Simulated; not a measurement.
Input

```yaml
crystal:
  lattice:
    - [-1.4243177237, 1.4243177237, 1.4243177237]
    - [1.4243177237, -1.4243177237, 1.4243177237]
    - [1.4243177237, 1.4243177237, -1.4243177237]
  atoms:
    - { symbol: Cr, position: [0.0, 0.0, 0.0] }
hamiltonian:
  xc: pbe
  pseudopotentials:
    kind: paw
    paw:
      Cr: "pseudopotentials/Cr.paw"
basis:
  ecutwfc: 420
  fft_grid_basis: typed
kpoints:
  mp_grid: { grid: [15, 15, 15], shift: [0, 0, 0] }
magnetization:
  spin_polarized: false
scf:
  occupations: { method: fermi_dirac, width: 1.0 }
  lower_state_search: "off"
output:
  stress: true
  write_density: true
  write_potential: true
  elf: true
  volumetric_format: npy
```

Output

```
band count auto-derived: 13 (N_el = 14.0; filled up to band 7; 11 by the electrons, moments and atoms)
Engine: dft, x86_64-unknown-linux-gnu
Pseudopotentials: kind: paw
Pseudopotential: Cr, paw, valence charge 14, recommended cutoff 420 eV (normal) 
Functional definition: PBE
  parameter kappa = 0.804
  parameter beta = 0.06672455060314922
  exchange = pbe_x(kappa = kappa, mu = beta*pi^2/3)
  correlation = pbe_c(beta = beta)
Crystal: 1 atoms, lattice volume = 11.558 Å³
Basis set: ecut = 420 eV, 225 PW (Γ)
Bands: 13, of which v1, the nominal top of the filled ones, is band 7 counted from 1 (6 counted from 0)
Symmetry: 48 space group operations
Space group: Im-3m (ITA 229), of the structure as read, at distance tolerance 2.3e-5 Å
k-points: 120 of 3375
Non-local potential: Cr, projectors of the file, l = 0: 3, l = 1: 2, l = 2: 3, l = 3: 1
PAW form: soft (Blöchl's): semilocal exchange-correlation on the pseudo side does not see the compensation charge
PAW one-centre angular grid: Cr, 590 points (default); XC on 64 Gauss nodes
Initial density: superposition of atomic densities (neutral atoms: chi_scale 0, normalization atom), corrected by the library's trained network
Initial wavefunctions: pseudopotential atomic-orbital guess
Functional: x = pbe(κ = 0.804, μ = 0.2195149727645171), c = pbe(β = 0.06672455060314922)
SCF iter   1: F=—  HF=-3379.828840 eV  |F-HF|=—  |Δ(HF+E_count)|=         —  Δρ=5.31e-2  dr2=2.21e-1  ethr=1.77e-3  ⟨swp⟩=2.9  Hψ=6010  notcnv=0
SCF iter   2: F=—  HF=-3379.794679 eV  |F-HF|=—  |Δ(HF+E_count)|=   3.42e-2  Δρ=3.08e-2  dr2=6.75e-2  ethr=1.58e-3  ⟨swp⟩=2.1  Hψ=3602  notcnv=0
SCF iter   3: F=—  HF=-3379.772646 eV  |F-HF|=—  |Δ(HF+E_count)|=   2.20e-2  Δρ=8.55e-3  dr2=2.03e-3  ethr=4.82e-4  ⟨swp⟩=2.9  Hψ=2781  notcnv=0
SCF iter   4: F=—  HF=-3379.772736 eV  |F-HF|=—  |Δ(HF+E_count)|=   9.02e-5  Δρ=4.64e-4  dr2=6.85e-6  ethr=1.45e-5  ⟨swp⟩=1.0  Hψ=1768  notcnv=0
SCF iter   5: F=—  HF=-3379.772732 eV  |F-HF|=—  |Δ(HF+E_count)|=   3.69e-6  Δρ=4.59e-5  dr2=1.35e-7  ethr=4.89e-8  ⟨swp⟩=2.4  Hψ=2464  notcnv=0
SCF iter   6: F=-3379.772732 eV  HF=-3379.772732 eV  |F-HF|=9.28e-11  |Δ(HF+E_count)|=   1.94e-8  Δρ=2.22e-6  dr2=1.08e-10  ethr=7.14e-10  ⟨swp⟩=6.3  Hψ=7582  notcnv=0
SCF 1 converged in 6 iterations: F = -3379.772732 eV  dr2 = 1.08e-10
SCF converged after 6 iterations
Free energy (F): -3379.772732 eV
Harris-Foulkes:  -3379.772732 eV  (|F-HF|=9.28e-11)
Internal energy: -3375.573315 eV  (E = F + TS)
E sigma→0 (E₀):  -3377.673024 eV
Entropy (-TS):   -4.199417 eV (-4199.417 meV/atom)
Fermi energy:    19.581393 eV
--- Per-component energies (eV) ---
  E_band       = -136.238129
  E_kinetic    = 345.913074
  E_local      = -1184.430244  (includes V_loc(G=0)·N_el)
  E_nonlocal   = 81.815467
  E_hartree    = 520.435537
  E_xc         = -139.923908
  E_vxc        = -178.528991  (∫ρ·V_xc dr)
  E_paw        = -1196.569571  (= ΣΔE_a)
  E_vpaw       = -241.879013  (= ΣTr[D̂ρ^β])
  E_aug_tail   = 0.000308  (compensation charges beyond the density's cutoff)
  E_ewald      = -1802.813979
  E_smearing   = -4.199417  (= −TS)
  E_closure    = -0.000000  (closes the sum)
  Σ components = -3379.772732   (vs F -3379.772732, Δ=0.00e0)
--- Stress (GPa, compression-positive) ---
       36.292400      -0.000000      -0.000000
        0.000000      36.292400       0.000000
       -0.000000       0.000000      36.292400
  P = ⅓ Tr σ = 36.2924 GPa (362.924 kbar)
--- Band table (eV; the first three rows and the last of 120) ---
  k-point 0: bands = ["-51.8655", "-22.6680", "-22.6680", "-22.6680", "11.5566", "18.9339", "18.9339", "18.9339", "21.0424", "21.0424", "41.6724", "41.6724", "41.6724"]
  k-point 1: bands = ["-51.8564", "-22.7109", "-22.6812", "-22.6683", "11.7526", "18.8546", "18.9183", "19.0701", "20.9533", "21.0481", "41.2118", "41.6099", "41.8068"]
  k-point 2: bands = ["-51.8306", "-22.8312", "-22.7182", "-22.6691", "12.3165", "18.6358", "18.8386", "19.4659", "20.7712", "21.0689", "39.9424", "41.2275", "42.1658"]
  k-point 119: bands = ["-51.5073", "-23.3193", "-23.3112", "-23.3112", "15.3927", "15.3967", "22.2717", "22.2717", "22.3699", "29.5926", "30.2959", "30.2959", "36.9286"]
```

Command:

```sh
dft run input.yaml --threads 1 --pin off --max-ram 3584MiB --backend cpu --events-out ev --progress --plain --runs-dir out
```

On 1 thread of Intel(R) Xeon(R) Platinum 8259CL CPU @ 2.50GHz (Skylake/Cascade Lake) (shared host) this took about 2 s of wall time and 2 s of CPU time.
